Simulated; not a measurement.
A crystal relaxed with r2SCAN in a plane-wave code has space group Amm2 (No. 38) and a = 3.635 Å, b = 7.267 Å, c = 10.281 Å.

```
atom  site       x       y       z
  As    2a  0.0000  0.5000  0.5013
  Xx    4e  0.5000  0.2520  0.7498
  Xx    2a  0.0000  0.5000  0.9996
   B    2b  0.5000  0.5000  0.3845
   B    4d  0.0000  0.7613  0.1199
   B    2b  0.5000  0.5000  0.8752
```

With r2SCAN the valence top lies at Γ and the conduction bottom at Γ–Y (0.31 of the way from Γ), 0.83 eV higher; the smallest vertical gap, at Γ, is 0.87 eV. The lowest empty level at T lies only 32 meV higher, so the place of the conduction bottom isn't settled. HSE06 gives an indirect gap of 1.26 eV, from Γ to Γ–Y (0.31 of the way from Γ); the least direct gap is 1.30 eV at Γ. The lowest empty level at T lies only 16 meV higher, so the place of the conduction bottom isn't settled. With PBE the valence top lies at Γ and the conduction bottom at Γ–Y (0.30 of the way from Γ), 0.71 eV higher; the smallest vertical gap, at Γ, is 0.75 eV. The lowest empty level at T lies only 35 meV higher, so the place of the conduction bottom isn't settled. Meshes: r2SCAN 8×4×4, HSE06 4×4×4, PBE 8×4×4.

**Question.** Which element is Xx?
A. N
B. Sb
C. Ta
D. P

**Answer.** B. Xx is Sb: B4Sb3As, ordered on the zincblende lattice (Amm2) with 8 atoms a cell. As has 4 B at 2.12–2.18 Å; Sb has 4 B at 2.22–2.30 Å; Sb has 4 B at 2.22–2.27 Å; B has 2 As at 2.18 Å and 2 Sb at 2.30 Å; B has 1 As at 2.12 Å and 3 Sb at 2.26–2.27 Å; B has 4 Sb at 2.22 Å.

The calculation is spin-unpolarised, and the structure need not be a phase that has been made.

No spin-orbit coupling is included; it can move band edges with weight on the heavy atoms by tenths of an eV.

Where an edge lies off the special points, it is a point of the mesh or the k point where a search put PBE's edge or least direct gap, reused for the other functionals, whose own edges may lie a little apart.

The meshes of the hybrids are coarse, so their gaps aren't converged to the digits shown.

Run times: 6 timed runs behind this (inputs of 8 atoms) needed 15 s to 2.8 min of wall time each (median 33 s), on 4 threads of Arm Neoverse V2. For example: PBE band structure, 15 s; r2SCAN single point, 17 s; PBE relaxation, 20 s; r2SCAN relaxation, 45 s; HSE06 single point, 2.6 min. Launch command: `dft run input.yaml --threads 4 --pin off --max-ram 6451MiB --backend cpu --events-out ev --progress --plain --runs-dir out`. The times give a sense of scale, and aren't a controlled comparison. The hosts were shared, and the program was a development build.
